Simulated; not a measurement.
Input

```yaml
crystal:
  lattice:
    - [-1.4798876268, 1.4798876268, 1.4798876268]
    - [1.4798876268, -1.4798876268, 1.4798876268]
    - [1.4798876268, 1.4798876268, -1.4798876268]
  atoms:
    - { symbol: V, position: [0.0, 0.0, 0.0] }
hamiltonian:
  xc: pbesol
  pseudopotentials:
    kind: paw
    paw:
      V: "pseudopotentials/V.paw"
basis:
  ecutwfc: 420
  fft_grid_basis: typed
kpoints:
  mp_grid: { grid: [24, 24, 24], shift: [0, 0, 0] }
magnetization:
  spin_polarized: false
scf:
  occupations: { method: fermi_dirac, width: 0.1 }
```

Terminal output

```
Warning: the record states the generating functional pbe (its physics header spells it `PBE`), which answers neither for hamiltonian.xc's functional nor for the pbesol family's — results may be inconsistent (PPs are generated against a specific XC)
Engine: dft, aarch64-unknown-linux-gnu
Pseudopotentials: kind: paw
Pseudopotential: V, paw, valence charge 13, recommended cutoff 420 eV (normal) 
Functional definition: PBEsol
  exchange = pbesol_x
  correlation = pbesol_c
Crystal: 1 atoms, lattice volume = 12.964 Å³
Basis set: ecut = 420 eV, 249 PW (Γ)
Bands: 11, of which v1, the nominal top of the filled ones, is band 7 counted from 1 (6 counted from 0)
Symmetry: 48 space group operations
Space group: Im-3m (ITA 229), of the structure as read, at distance tolerance 2.3e-5 Å
k-points: 413 of 13824
Non-local potential: V, projectors of the file, l = 0: 3, l = 1: 2, l = 2: 3, l = 3: 1
PAW form: soft (Blöchl's): semilocal exchange-correlation on the pseudo side does not see the compensation charge
PAW frozen core: V, regenerated for the run's functional, and the local potential with it (the file was generated under x = pbe(κ = 0.804, μ = 0.2195149727645171), c = pbe(β = 0.06672455060314922))
PAW one-centre angular grid: V, 590 points (default); XC on 64 Gauss nodes
Initial density: superposition of atomic densities (neutral atoms: chi_scale 0, normalization atom), corrected by the library's trained network
Initial wavefunctions: pseudopotential atomic-orbital guess
Functional: x = pbesol(κ = 0.804, μ = 0.12345679012345678), c = pbesol(β = 0.046)
SCF iter   1: F=—  HF=-2885.319694 eV  |F-HF|=—  |Δ(HF+E_count)|=         —  Δρ=9.59e-3  dr2=6.22e-3  ethr=1.77e-3  ⟨swp⟩=4.0  Hψ=22938  notcnv=0
SCF iter   2: F=—  HF=-2885.318267 eV  |F-HF|=—  |Δ(HF+E_count)|=   1.43e-3  Δρ=4.03e-3  dr2=1.20e-3  ethr=4.79e-5  ⟨swp⟩=3.0  Hψ=12089  notcnv=0
SCF iter   3: F=—  HF=-2885.317951 eV  |F-HF|=—  |Δ(HF+E_count)|=   3.16e-4  Δρ=1.93e-3  dr2=1.08e-4  ethr=9.22e-6  ⟨swp⟩=2.9  Hψ=7308  notcnv=0
SCF iter   4: F=—  HF=-2885.317951 eV  |F-HF|=—  |Δ(HF+E_count)|=   1.88e-7  Δρ=1.98e-4  dr2=1.11e-6  ethr=8.30e-7  ⟨swp⟩=1.0  Hψ=4533  notcnv=0
SCF iter   5: F=—  HF=-2885.317955 eV  |F-HF|=—  |Δ(HF+E_count)|=   3.80e-6  Δρ=1.14e-5  dr2=4.75e-9  ethr=8.53e-9  ⟨swp⟩=1.0  Hψ=4533  notcnv=0
SCF iter   6: F=-2885.317955 eV  HF=-2885.317955 eV  |F-HF|=5.50e-11  |Δ(HF+E_count)|=   2.05e-9  Δρ=1.00e-6  dr2=8.57e-11  ethr=3.65e-11  ⟨swp⟩=1.0  Hψ=11890  notcnv=0
SCF 1 converged in 6 iterations: F = -2885.317955 eV  dr2 = 8.57e-11
SCF converged after 6 iterations
Free energy (F): -2885.317955 eV
Harris-Foulkes:  -2885.317955 eV  (|F-HF|=5.50e-11)
Internal energy: -2885.263836 eV  (E = F + TS)
E sigma→0 (E₀):  -2885.290896 eV
Entropy (-TS):   -0.054118 eV (-54.118 meV/atom)
Fermi energy:    17.155925 eV
--- Per-component energies (eV) ---
  E_band       = -134.950614
  E_kinetic    = 337.367285
  E_local      = -867.379588  (includes V_loc(G=0)·N_el)
  E_nonlocal   = -43.833059
  E_hartree    = 400.938344
  E_xc         = -129.850557
  E_vxc        = -165.359952  (∫ρ·V_xc dr)
  E_paw        = -1086.559439  (= ΣΔE_a)
  E_vpaw       = -197.621914  (= ΣTr[D̂ρ^β])
  E_aug_tail   = 0.000282  (compensation charges beyond the density's cutoff)
  E_ewald      = -1496.096785
  E_core_change = 0.149679  (= ΣΔE_core)
  E_smearing   = -0.054118  (= −TS)
  E_closure    = 0.000000  (closes the sum)
  Σ components = -2885.317955   (vs F -2885.317955, Δ=0.00e0)
```

Run time: a run of the calculation behind this took 1.5 s (wall time) on 4 threads (processor not recorded). The program was a development build.
